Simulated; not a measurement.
input.yaml

```yaml
crystal:
  lattice:
    - [5.5686472891, 0.0, 0.0]
    - [0.0, 5.5686472891, 0.0]
    - [0.0, 0.0, 5.5686472891]
  atoms:
    - { symbol: Cd, position: [0.0, 0.0, 0.0] }
    - { symbol: Cd, position: [0.5, 0.5, 0.5] }
    - { symbol: Cd, position: [0.25, 0.0, 0.5] }
    - { symbol: Cd, position: [0.75, 0.0, 0.5] }
    - { symbol: Cd, position: [0.5, 0.25, 0.0] }
    - { symbol: Cd, position: [0.5, 0.75, 0.0] }
    - { symbol: Cd, position: [0.0, 0.5, 0.25] }
    - { symbol: Cd, position: [0.0, 0.5, 0.75] }
hamiltonian:
  xc: pbe
  pseudopotentials:
    kind: paw
    paw:
      Cd: "pseudopotentials/Cd.paw"
basis:
  ecutwfc: 420
  fft_grid_basis: typed
kpoints:
  mp_grid: { grid: [5, 5, 5], shift: [0, 0, 0] }
magnetization:
  spin_polarized: false
scf:
  occupations: { method: fermi_dirac, width: 0.1 }
relax:
  max_steps: 60
  f_tol: 0.01
  cell: {}
```

and its output:

```
Engine: dft, x86_64-unknown-linux-gnu
Pseudopotentials: kind: paw
Pseudopotential: Cd, paw, valence charge 20, recommended cutoff 420 eV (normal) 
Functional definition: PBE
  parameter kappa = 0.804
  parameter beta = 0.06672455060314922
  exchange = pbe_x(kappa = kappa, mu = beta*pi^2/3)
  correlation = pbe_c(beta = beta)
Crystal: 8 atoms, lattice volume = 172.683 Å³
Basis set: ecut = 420 eV, 3407 PW (Γ), exchange–correlation on 80×80×80 points (8 copies of the dense FFT grid, shifted against one another)
Bands: 96, of which v1, the nominal top of the filled ones, is band 80 counted from 1 (79 counted from 0)
Symmetry: 48 space group operations
Space group: Pm-3n (ITA 223), of the structure as read, at distance tolerance 5.6e-5 Å
k-points: 10 of 125
Non-local potential: Cd, projectors of the file, l = 0: 3, l = 1: 2, l = 2: 2, l = 3: 1
PAW form: soft (Blöchl's): semilocal exchange-correlation on the pseudo side does not see the compensation charge
PAW one-centre angular grid: Cd, 590 points (default); XC on 64 Gauss nodes
Initial density: superposition of atomic densities (neutral atoms: chi_scale 0, normalization atom), corrected by the library's trained network
Initial wavefunctions: pseudopotential atomic-orbital guess
Functional: x = pbe(κ = 0.804, μ = 0.2195149727645171), c = pbe(β = 0.06672455060314922)
SCF iter   1: F=—  HF=-66035.264995 eV  |F-HF|=—  |Δ(HF+E_count)|=         —  Δρ=9.18e-4  dr2=2.13e-3  ethr=1.77e-3  ⟨swp⟩=5.2  Hψ=3084  notcnv=0  defer=24
SCF iter   2: F=—  HF=-66035.266835 eV  |F-HF|=—  |Δ(HF+E_count)|=   1.84e-3  Δρ=6.10e-4  dr2=1.04e-3  ethr=1.33e-6  ⟨swp⟩=2.1  Hψ=1549  notcnv=0  defer=30
SCF iter   3: F=—  HF=-66035.266647 eV  |F-HF|=—  |Δ(HF+E_count)|=   1.88e-4  Δρ=1.35e-4  dr2=5.71e-5  ethr=6.50e-7  ⟨swp⟩=2.0  Hψ=1386  notcnv=0  defer=30
SCF iter   4: F=—  HF=-66035.266815 eV  |F-HF|=—  |Δ(HF+E_count)|=   1.69e-4  Δρ=3.83e-5  dr2=1.90e-6  ethr=3.57e-8  ⟨swp⟩=2.0  Hψ=1388  notcnv=0  defer=30
SCF iter   5: F=—  HF=-66035.266816 eV  |F-HF|=—  |Δ(HF+E_count)|=   6.23e-7  Δρ=1.48e-5  dr2=2.59e-7  ethr=1.19e-9  ⟨swp⟩=2.0  Hψ=1420  notcnv=0  defer=30
SCF iter   6: F=-66035.266816 eV  HF=-66035.266816 eV  |F-HF|=2.62e-9  |Δ(HF+E_count)|=   5.70e-8  Δρ=4.45e-6  dr2=2.95e-8  ethr=6.25e-11  ⟨swp⟩=4.0  Hψ=2664  notcnv=0
SCF 1 converged in 6 iterations: F = -66035.266816 eV  dr2 = 2.95e-8
relax step   1: F+E_penalty+E_count = -66035.26681610 eV  Δ(F+E_penalty+E_count) = +0.000e0 eV  max|allowed force component| = 8.110e-17 eV/Å  Δτ_max = 0.0000 Å  P = +3.536 GPa  Ω = 172.683 Å³  (6 SCF iters, dr2 threshold 1.00e-7 eV, accepted)
Crystal: 8 atoms, lattice volume = 189.077 Å³
...
SCF iter   5: F=—  HF=-66035.398913 eV  |F-HF|=—  |Δ(HF+E_count)|=   2.24e-9  Δρ=2.23e-7  dr2=1.31e-10  ethr=1.67e-12  ⟨swp⟩=2.9  Hψ=1980  notcnv=0
SCF iter   6: F=-66035.398913 eV  HF=-66035.398913 eV  |F-HF|=0.00e0  |Δ(HF+E_count)|=    0.00e0  Δρ=9.59e-8  dr2=2.43e-11  ethr=1.00e-12  ⟨swp⟩=3.2  Hψ=2615  notcnv=0
SCF 5 converged in 6 iterations: F = -66035.398913 eV  dr2 = 2.43e-11
relax step   5: F+E_penalty+E_count = -66035.39891320 eV  Δ(F+E_penalty+E_count) = -4.458e-3 eV  max|allowed force component| = 3.853e-17 eV/Å  Δτ_max = 0.0000 Å  P = -0.021 GPa  Ω = 185.811 Å³  stress off target by 2.07e-2 GPa  SCF on the basis re-selected at this cell (its energy is not comparable with the rows above)  (6 SCF iters)
basis re-selected at this cell: Δ(F+E_penalty+E_count) = -4.458e-3 eV, ΔP = -0.019 GPa vs the last step (what re-selecting the basis moved, of the pressure what is left beyond the Pulay correction that the steps carried, after the strain that the cell walked since its last selection, with what the two solves' SCF thresholds leave and, on support functions, any second-order correction that the steps lacked; it is no measure of the basis error at this ecutwfc). This SCF's stress stands 2.07e-2 GPa from its target on what of the cell is left free (relax.cell.stress_tol is 5.00e-2 GPa) and its largest allowed force component is 3.85e-17 eV/Å (relax.f_tol is 1.00e-2 eV/Å): within both
SCF converged after 6 iterations
Free energy (F): -66035.398913 eV
Harris-Foulkes:  -66035.398913 eV  (|F-HF|=0.00e0)
Internal energy: -66035.273836 eV  (E = F + TS)
E sigma→0 (E₀):  -66035.336375 eV
Entropy (-TS):   -0.125077 eV (-15.635 meV/atom)
Fermi energy:    13.324968 eV
--- Per-component energies (eV) ---
  E_band       = -3342.593678
  E_kinetic    = 4036.715405
  E_local      = -24419.434057  (includes V_loc(G=0)·N_el)
  E_nonlocal   = 257.048003
  E_hartree    = 11433.482737
  E_xc         = -1415.321031
  E_vxc        = -1774.975862  (∫ρ·V_xc dr)
  E_paw        = -32657.725314  (= ΣΔE_a)
  E_vpaw       = -4308.912254  (= ΣTr[D̂ρ^β])
  E_aug_tail   = 0.000110  (compensation charges beyond the density's cutoff)
  E_ewald      = -23270.039690
  E_smearing   = -0.125077  (= −TS)
  E_closure    = 0.000000  (closes the sum)
  Σ components = -66035.398913   (vs F -66035.398913, Δ=0.00e0)
--- Forces (eV/Å), atoms counted from 1 ---
  atom   1  Cd    -0.00000000     0.00000000     0.00000000
  atom   2  Cd     0.00000000     0.00000000     0.00000000
  atom   3  Cd    -0.00000000     0.00000000     0.00000000
  atom   4  Cd     0.00000000    -0.00000000    -0.00000000
  atom   5  Cd     0.00000000     0.00000000    -0.00000000
  atom   6  Cd    -0.00000000    -0.00000000     0.00000000
  atom   7  Cd    -0.00000000    -0.00000000     0.00000000
  atom   8  Cd     0.00000000     0.00000000    -0.00000000
  max |Σ_I F_I| component: 1.42e-17 eV/Å
--- Stress (GPa, compression-positive) ---
       -0.020694       0.000000      -0.000000
        0.000000      -0.020694      -0.000000
       -0.000000      -0.000000      -0.020694
  P = ⅓ Tr σ = -0.0207 GPa (-0.207 kbar)
--- Relaxed structure (4 steps of the walk, 4 accepted, 1 SCFs on fresh bases) ---
  F+E_penalty+E_count = -66035.39891320 eV   max|allowed force component| = 3.853e-17 eV/Å   (the final SCF, on the basis selected at the relaxed cell)
  cell:  # Å, volume = 185.8113 Å³
    - [5.7063361776767865, 8.9876730738071e-34, 4.975319023000359e-34]
    - [8.9876730738071e-34, 5.7063361776767865, 3.209883240645393e-35]
    - [3.6913657267422018e-34, 3.209883240645393e-35, 5.7063361776767865]
  atoms:
    - { symbol: Cd, position: [-2.716720017824612e-34, 1.6772489671191027e-34, -5.51652566712553e-37] }
    - { symbol: Cd, position: [0.49999999999999994, 0.49999999999999994, 0.49999999999999994] }
    - { symbol: Cd, position: [0.24999999999999997, -2.761189969631032e-34, 0.49999999999999994] }
    - { symbol: Cd, position: [0.75, -3.0782213222560417e-34, 0.49999999999999994] }
    - { symbol: Cd, position: [0.49999999999999994, 0.24999999999999997, 1.6740966667378882e-35] }
    - { symbol: Cd, position: [0.49999999999999994, 0.75, -7.576779130562202e-36] }
    - { symbol: Cd, position: [2.2675172135015333e-34, 0.49999999999999994, 0.24999999999999997] }
    - { symbol: Cd, position: [2.7574747584674574e-34, 0.49999999999999994, 0.75] }
```

Run time: the PBE relaxation behind this (8 atoms in its input) took 32 s of wall time on 2 threads (processor not recorded). The program was a development build.
